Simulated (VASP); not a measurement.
The system is MgTe.

```
Mg Te
1.0
     3.70732    0.00000    0.00000
     0.00000    3.70732    0.00000
     0.00000    0.00000    3.70732
Mg Te
1 1
Direct
  0.00000 0.00000 0.00000
  0.50000 0.50000 0.50000
```

The cell was built by a generator and needn't be a form met in nature.

Base run:

* Program: VASP 6.6.1
* Functional: PBE
* Potentials or basis: VASP PAW PBE potentials, release 64 (Mg, Te)
* Cutoff: 520 eV
* k mesh: 6 × 6 × 6
* Occupations: fermi-dirac, width 0.02 eV
* Spin: no spin polarisation

Its results: band gap on the k mesh none (metal or under the smearing width); pressure -0.2 GPa.

Task: The run is repeated on the same cell with these changes: k mesh from 6 × 6 × 6 to 2 × 2 × 2; further incar settings from ALGO = Normal; EDIFF = 1e-06; NBANDS = 11 to ALGO = Fast; EDIFF = 1e-07; NBANDS = 11. What comes out?

Result: Band gap on the k mesh 0.19 eV, indirect (least direct gap 1.14 eV); pressure 3.0 GPa.

Caveats: some runs use coarse meshes; spin-orbit coupling is left out, which moves the levels of the heavy elements (some runs).

A k mesh can miss the band edges.

Run times: of two timed runs behind this (PBE single point; inputs of 2 atoms), the shorter needed 3.6 s of wall time and the longer 5.3 s, on one MPI rank of Intel Xeon 6975P-C (Granite Rapids). Launch command: `mpirun -np 1 vasp_std > vasp.out`. The hosts were shared, so the times are rough.
